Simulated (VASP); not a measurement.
# BAs: convergence, effective masses

BAs, F-43m (no. 216), 2 atoms in the cell. PBE, effective masses by finite differences; PAW potentials As, B (PBE set). VASP 6.6.1.

Wanted: masses at the band edges within 5 %; gap between the edges within 0.01 eV.

POSCAR:
```
BAs
1.0
    0.0000000000      2.3885000000      2.3885000000
    2.3885000000      0.0000000000      2.3885000000
    2.3885000000      2.3885000000      0.0000000000
As B
1 1
Direct
    0.7500000000      0.7500000000      0.7500000000
    0.0000000000      0.0000000000      0.0000000000
```

The series start from Step in k (1/Å): 0.02; Cutoff ENCUT (eV): 500; k mesh: 8 × 8 × 8; SCF threshold EDIFF (eV): 1e-8. Each series keeps the choices made before it, and each single choice may use up half of a tolerance. Times cover all steps of a run.

## Step in k (1/Å)

| Step in k (1/Å) | Masses at the band edges, largest deviation | Gap between the edges (eV) | Time (s) |
|---|---|---|---|
| 0.1 | 6.1 % | 1.175 | 19 |
| 0.05 | 1.4 % | 1.175 | 19 |
| 0.02 | 0.4 % | 1.175 | 19 |
| 0.008 (reference) | 0 % | 1.175 | 19 |

Chosen: 0.05, the loosest value from which every tighter one stays within half of the tolerance.

## Cutoff ENCUT (eV)

| Cutoff ENCUT (eV) | Masses at the band edges, largest deviation | Gap between the edges (eV) | Time (s) |
|---|---|---|---|
| 300 | 0.089 % | 1.175 | 9.6 |
| 400 | 0.042 % | 1.175 | 10 |
| 500 | 0.13 % | 1.175 | 19 |
| 700 (reference) | 0 % | 1.176 | 26 |

Chosen: 300.

## k mesh

| k mesh | Masses at the band edges, largest deviation | Gap between the edges (eV) | Time (s) |
|---|---|---|---|
| 4 × 4 × 4 | 0.68 % | 1.160 | 8.4 |
| 6 × 6 × 6 | 0.085 % | 1.173 | 8.7 |
| 8 × 8 × 8 | 0 % | 1.175 | 9.6 |
| 10 × 10 × 10 | 0 % | 1.175 | 10 |
| 14 × 14 × 14 (reference) | 0 % | 1.175 | 13 |

Chosen: 6 × 6 × 6.

## SCF threshold EDIFF (eV)

| SCF threshold EDIFF (eV) | Masses at the band edges, largest deviation | Gap between the edges (eV) | Time (s) |
|---|---|---|---|
| 0.0001 | 0 % | 1.173 | 7.0 |
| 1e-6 | 0 % | 1.173 | 7.7 |
| 1e-8 (reference) | 0 % | 1.173 | 8.7 |

Chosen: 0.0001.

## All choices together

| Input | Masses at the band edges, largest deviation | Gap between the edges (eV) | Time (s) |
|---|---|---|---|
| program defaults, k points 0.5 per Å apart (naive) | 24 % | 1.165 | 3.6 |
| chosen settings | 1.5 % | 1.173 | 7.0 |
| reference settings throughout | 0 % | 1.176 | 37 |

The tolerance is met.

## The input

INCAR.step1:
```
PREC = Accurate
ENCUT = 300
EDIFF = 1E-4
ISMEAR = 0
SIGMA = 0.02
LASPH = T
LREAL = F
ALGO = Normal
NELM = 120
LWAVE = T
LCHARG = F
NBANDS = 11
KPAR = 2
GGA = PE
```

INCAR.step2, as INCAR.step1 but for:
```
+ ISTART = 1
+ LORBIT = 10
```

INCAR.step3, as INCAR.step2 but for:
```
- LWAVE = T
+ LWAVE = F
```

KPOINTS:
```
Automatic mesh
0
Gamma
  6 6 6
  0 0 0
```

KPOINTS_OPT.step1:
```
path GXWKGLUWLK,UX
16
line-mode
reciprocal
 0.0000000000  0.0000000000  0.0000000000  G
 0.5000000000  0.0000000000  0.5000000000  X

 0.5000000000  0.0000000000  0.5000000000  X
 0.5000000000  0.2500000000  0.7500000000  W

 0.5000000000  0.2500000000  0.7500000000  W
 0.3750000000  0.3750000000  0.7500000000  K

 0.3750000000  0.3750000000  0.7500000000  K
 0.0000000000  0.0000000000  0.0000000000  G

 0.0000000000  0.0000000000  0.0000000000  G
[... 6 lines left out ...]
 0.5000000000  0.2500000000  0.7500000000  W

 0.5000000000  0.2500000000  0.7500000000  W
 0.5000000000  0.5000000000  0.5000000000  L

 0.5000000000  0.5000000000  0.5000000000  L
 0.3750000000  0.3750000000  0.7500000000  K

 0.6250000000  0.2500000000  0.6250000000  U
 0.5000000000  0.0000000000  0.5000000000  X
```

KPOINTS_OPT.step2:
```
band edges and their surroundings
46
Reciprocal
  0.0000000000   0.0000000000   0.0000000000 1
 -0.0000000000   0.0114042474   0.0114042474 1
  0.0000000000  -0.0114042474  -0.0114042474 1
  0.0114042474   0.0000000000   0.0114042474 1
 -0.0114042474   0.0000000000  -0.0114042474 1
  0.0114042474   0.0114042474   0.0000000000 1
 -0.0114042474  -0.0114042474   0.0000000000 1
  0.0114042474   0.0114042474   0.0228084949 1
 -0.0114042474   0.0114042474  -0.0000000000 1
[... 30 lines left out ...]
  0.4000000000  -0.0114042474   0.4114042474 1
  0.4000000000   0.0114042474   0.3885957526 1
  0.3771915051  -0.0114042474   0.3885957526 1
  0.4080640207   0.0080640207   0.4161280414 1
  0.3919359793  -0.0080640207   0.3838719586 1
  0.4131684907   0.0131684907   0.4131684907 1
  0.3868315093  -0.0131684907   0.3868315093 1
```

KPOINTS_OPT.step3:
```
band edges and their surroundings
46
Reciprocal
  0.0000000000   0.0000000000   0.0000000000 1
 -0.0000000000   0.0190070791   0.0190070791 1
  0.0000000000  -0.0190070791  -0.0190070791 1
  0.0190070791   0.0000000000   0.0190070791 1
 -0.0190070791   0.0000000000  -0.0190070791 1
  0.0190070791   0.0190070791   0.0000000000 1
 -0.0190070791  -0.0190070791   0.0000000000 1
  0.0190070791   0.0190070791   0.0380141582 1
 -0.0190070791   0.0190070791  -0.0000000000 1
[... 30 lines left out ...]
  0.3990923605  -0.0190070719   0.4180994396 1
  0.3990923605   0.0190070862   0.3800852814 1
  0.3610782024  -0.0190070719   0.3800852814 1
  0.4125323950   0.0134400417   0.4259724295 1
  0.3856523260  -0.0134400273   0.3722122915 1
  0.4210398450   0.0219474916   0.4210398450 1
  0.3771448761  -0.0219474773   0.3771448761 1
```

Commands (each step's output is kept before the next begins):
```
cat potpaw_PBE.64/As/POTCAR potpaw_PBE.64/B/POTCAR > POTCAR
cp INCAR.step1 INCAR
cp KPOINTS_OPT.step1 KPOINTS_OPT
mpirun -np 2 vasp_std > vasp.out
cp INCAR.step2 INCAR
cp KPOINTS_OPT.step2 KPOINTS_OPT
mpirun -np 2 vasp_std > vasp.out
cp INCAR.step3 INCAR
cp KPOINTS_OPT.step3 KPOINTS_OPT
mpirun -np 2 vasp_std > vasp.out
```

Limits: very small steps in k measure the noise of the levels more than their curvature; spin-orbit coupling is left out, which splits the bands that meet at the valence top and changes their masses.

The chosen input took VASP 6.6.1 7.0 s on 2 cores (Intel Xeon Platinum 8488C (Sapphire Rapids)), a shared host.
